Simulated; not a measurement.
Input

```yaml
crystal:
  lattice:
    - [3.2099438279, 0.0, 0.0]
    - [-1.6049719139, 2.7798928997, 0.0]
    - [0.0, 0.0, 11.4986078577]
  atoms:
    - { symbol: Nd, position: [0.0, 0.0, 1.0], spin: 3.43, spin_axis: [0, 0, 1] }
    - { symbol: Nd, position: [0.0, 0.0, 0.5], spin: 3.43, spin_axis: [0, 0, 1] }
    - { symbol: Nd, position: [0.3333333333, 0.6666666667, 0.75], spin: -3.433, spin_axis: [0, 0, 1] }
    - { symbol: Nd, position: [0.6666666667, 0.3333333333, 0.25], spin: -3.433, spin_axis: [0, 0, 1] }
hamiltonian:
  xc: pbesol
  pseudopotentials:
    kind: paw_fr
    paw:
      Nd: "pseudopotentials/Nd.paw"
basis:
  ecutwfc: 420
  fft_grid_basis: typed
kpoints:
  mp_grid: { grid: [11, 11, 3], shift: [0, 0, 0] }
magnetization:
  noncollinear: true
  spin_orbit: true
scf:
  occupations: { method: fermi_dirac, width: 0.05 }
```

and its output:

```
Warning: the record states the generating functional pbe (its physics header spells it `PBE`), which answers neither for hamiltonian.xc's functional nor for the pbesol family's — results may be inconsistent (PPs are generated against a specific XC)
band count auto-derived: 118, from the close of a first SCF at 68 (N_el = 56.0; filled up to band 56; 68 by the electrons, moments and atoms)
Engine: dft, aarch64-unknown-linux-gnu
Pseudopotentials: kind: paw_fr
Pseudopotential: Nd, paw_fr, valence charge 14, recommended cutoff 420 eV (normal) 
Functional definition: PBEsol
  exchange = pbesol_x
  correlation = pbesol_c
Crystal: 4 atoms, lattice volume = 102.606 Å³
Basis set: ecut = 420 eV, 2031 PW (Γ)
Bands: 68, of which v1, the nominal top of the filled ones, is band 56 counted from 1 (55 counted from 0)
Symmetry: 12 space group operations + 12 with time reversal
Magnetic group: BNS 194.270 (UNI 1500), of the structure as read, at distance tolerance 4.7e-5 Å
k-points: 32 of 363 (time reversal used)
Projection manifold: j_resolved (fully-relativistic pseudo-atomic orbitals)
Non-local potential: Nd, projectors of the file, l = 0: 3, l = 1: 4, l = 2: 4, l = 3: 6
PAW form: soft (Blöchl's): semilocal exchange-correlation on the pseudo side does not see the compensation charge
PAW frozen core: Nd, regenerated for the run's functional, and the local potential with it (the file was generated under x = pbe(κ = 0.804, μ = 0.2195149727645171), c = pbe(β = 0.06672455060314922))
PAW one-centre angular grid: Nd, 590 points (default); XC on 64 Gauss nodes
Initial density: superposition of atomic densities (chi_scale 0.1, normalization cell)
Starting moments: Σ|m| = 13.726 μB on 4 of 4 sites
Initial wavefunctions: pseudopotential atomic-orbital guess
Functional: x = pbesol(κ = 0.804, μ = 0.12345679012345678), c = pbesol(β = 0.046)
SCF iter   1: F=—  HF=-28968.469483 eV  |F-HF|=—  |Δ(HF+E_count)|=         —  Δρ=2.16e-1  dr2=1.31e1  dr2_m=1.09e1  ethr=3.10e-3  |M|=9.40e-2 ∫|m|=1.13e1 μB  |m|>n=0.0e0 m-floor=0.0e0 τ_xc=1.8e-14 mc-row=0.0e0  β_m=0.30  ⟨swp⟩=4.2  Hψ=12149  notcnv=0
spin=Noncollinear: Kerker preconditioning applied to the charge; magnetization (m_x, m_y, m_z) channels mix plain (no charge-response kernel on spin).
SCF iter   2: F=—  HF=-28970.035701 eV  |F-HF|=—  |Δ(HF+E_count)|=    1.57e0  Δρ=3.81e-1  dr2=2.47e1  dr2_m=3.42e1  ethr=3.10e-3  |M|=1.16e0 ∫|m|=1.71e1 μB  |m|>n=0.0e0 m-floor=0.0e0 τ_xc=3.9e-3 mc-row=0.0e0  β_m=1.00  ⟨swp⟩=3.5  Hψ=5999  notcnv=0
SCF iter   3: F=—  HF=-28967.770846 eV  |F-HF|=—  |Δ(HF+E_count)|=    2.26e0  Δρ=3.04e-1  dr2=1.48e2  dr2_m=2.01e1  ethr=3.10e-3  |M|=6.86e0 ∫|m|=1.46e1 μB  |m|>n=0.0e0 m-floor=0.0e0 τ_xc=8.0e-3 mc-row=0.0e0  β_m=0.30  ⟨swp⟩=3.7  Hψ=5409  notcnv=1
SCF iter   4: F=—  HF=-28969.025888 eV  |F-HF|=—  |Δ(HF+E_count)|=    1.26e0  Δρ=1.25e-1  dr2=2.33e1  dr2_m=2.74e0  ethr=3.10e-3  |M|=3.07e0 ∫|m|=1.47e1 μB  |m|>n=0.0e0 m-floor=0.0e0 τ_xc=7.5e-3 mc-row=0.0e0  β_m=0.30  ⟨swp⟩=3.4  Hψ=3994  notcnv=0
SCF iter   5: F=—  HF=-29005.101658 eV  |F-HF|=—  |Δ(HF+E_count)|=    3.61e1  Δρ=5.90e-1  dr2=5.64e2  dr2_m=4.96e1  ethr=3.10e-3  |M|=9.94e0 ∫|m|=1.15e1 μB  |m|>n=0.0e0 m-floor=0.0e0 τ_xc=9.0e-3 mc-row=0.0e0  β_m=0.30  ⟨swp⟩=10.5  Hψ=20975  notcnv=0  defer=6
...
  k-point 1: bands = ["-20.9744", "-20.9682", "-20.9653", "-20.9591", "-19.4461", "-19.4386", "-19.4365", "-19.4289", "-3.7702", "-3.7644", "-3.5629", "-3.5583", "-3.0666", "-3.0655", "-2.9174", "-2.9173", "-0.5068", "-0.5064", "-0.3650", "-0.3622", "0.1175", "0.1212", "0.1216", "0.1256", "0.2599", "0.2621", "0.5603", "0.5641", "1.3819", "1.3875", "1.3926", "1.3987", "13.1853", "13.2014", "13.7915", "13.8054", "14.6471", "14.6612", "14.8182", "14.8299", "15.8202", "15.8204", "15.8320", "15.8321", "16.0843", "16.1025", "16.1356", "16.1398", "16.1471", "16.1805", "16.1864", "16.1956", "16.2273", "16.2396", "16.2844", "16.2993", "16.4248", "16.4347", "16.4361", "16.4434", "16.5342", "16.5418", "16.5573", "16.5601", "16.6351", "16.6373", "16.6491", "16.6516", "17.2066", "17.2854", "17.3788", "17.4255", "17.6687", "17.6901", "17.7080", "17.7406", "18.0520", "18.0972", "18.0997", "18.1011", "18.1076", "18.1170", "18.1298", "18.1428", "18.1925", "18.2659", "18.2910", "18.2964", "18.2977", "18.2997", "18.3221", "18.4148", "18.4780", "18.4907", "18.5100", "18.6138", "18.8062", "18.8454", "18.8616", "18.9084", "18.9220", "18.9243", "18.9385", "18.9479", "19.0110", "19.0511", "19.1518", "19.1937", "19.1942", "19.1957", "19.1966", "19.3143", "19.3251", "19.3486", "19.3865", "19.4611", "19.5387", "19.5830"]
  k-point 2: bands = ["-20.9471", "-20.9379", "-20.9354", "-20.9263", "-19.4195", "-19.4119", "-19.4013", "-19.3938", "-3.8412", "-3.8356", "-3.3567", "-3.3559", "-3.3214", "-3.3166", "-2.9415", "-2.9414", "-0.6230", "-0.6208", "-0.2713", "-0.2638", "-0.1123", "-0.0903", "-0.0399", "-0.0101", "0.0372", "0.0407", "0.6152", "0.6218", "1.2276", "1.2322", "1.2383", "1.2437", "13.2572", "13.2756", "14.4759", "14.4965", "14.9151", "14.9292", "15.2935", "15.3201", "15.7548", "15.7710", "15.7913", "15.8029", "16.0061", "16.0374", "16.1250", "16.1346", "16.1472", "16.1754", "16.2005", "16.2006", "16.2144", "16.2333", "16.2621", "16.2944", "16.4063", "16.4238", "16.4259", "16.4486", "16.4929", "16.5114", "16.5134", "16.5232", "16.5296", "16.5306", "16.5629", "16.5633", "16.8735", "17.0429", "17.3794", "17.4964", "17.5218", "17.5616", "17.7010", "17.7151", "17.7816", "17.8250", "17.8948", "18.0141", "18.0450", "18.1423", "18.1481", "18.2123", "18.2316", "18.2521", "18.2650", "18.3293", "18.3973", "18.4343", "18.4658", "18.4842", "18.4959", "18.5685", "18.5859", "18.6730", "18.7159", "18.7222", "18.7334", "18.7527", "18.7950", "18.7957", "18.8451", "18.8824", "18.8992", "18.9267", "18.9861", "18.9901", "19.1374", "19.2578", "19.3023", "19.4283", "19.5573", "19.5939", "19.6788", "19.7124", "19.8576", "19.8906"]
  k-point 31: bands = ["-20.5269", "-20.5268", "-20.5175", "-20.5173", "-18.9827", "-18.9826", "-18.9756", "-18.9754", "-4.3746", "-4.3712", "-4.3510", "-4.3484", "-3.7139", "-3.7073", "-3.6827", "-3.6808", "-1.9011", "-1.8890", "-1.8215", "-1.8155", "-1.0717", "-1.0586", "-0.8518", "-0.8392", "-0.5355", "-0.5278", "-0.3221", "-0.3118", "-0.1008", "-0.0901", "-0.0288", "-0.0105", "14.7654", "14.7757", "14.8328", "14.8876", "15.4044", "15.6646", "15.7040", "15.7455", "15.7933", "15.8321", "15.8331", "15.8588", "15.8751", "15.9498", "15.9832", "15.9938", "16.0291", "16.0424", "16.0714", "16.1550", "16.1694", "16.2264", "16.3117", "16.4079", "16.4775", "16.5404", "16.5780", "16.6159", "16.6316", "16.6982", "16.7476", "16.7565", "16.7703", "16.7907", "16.8276", "16.8687", "16.9040", "16.9375", "17.0831", "17.1212", "17.1632", "17.2136", "17.4304", "17.5249", "17.8184", "17.8457", "17.9394", "18.0235", "18.1044", "18.1296", "18.1654", "18.1986", "18.2865", "18.2966", "18.3013", "18.3236", "18.3972", "18.4367", "18.4383", "18.4791", "18.5354", "18.5530", "18.5657", "18.6104", "18.6920", "18.7077", "18.7289", "18.7479", "18.7836", "18.7976", "18.8352", "18.8576", "18.9216", "18.9284", "19.0571", "19.1097", "19.2150", "19.2838", "19.3785", "19.5770", "20.0862", "20.3330", "20.3666", "20.6221", "20.9861", "21.2293"]
```

The f occupation was not exhaustively searched.

Time and hardware: the run behind this (4 atoms in its input) took 8.6 min on 4 threads (processor not recorded). The program was a development build.
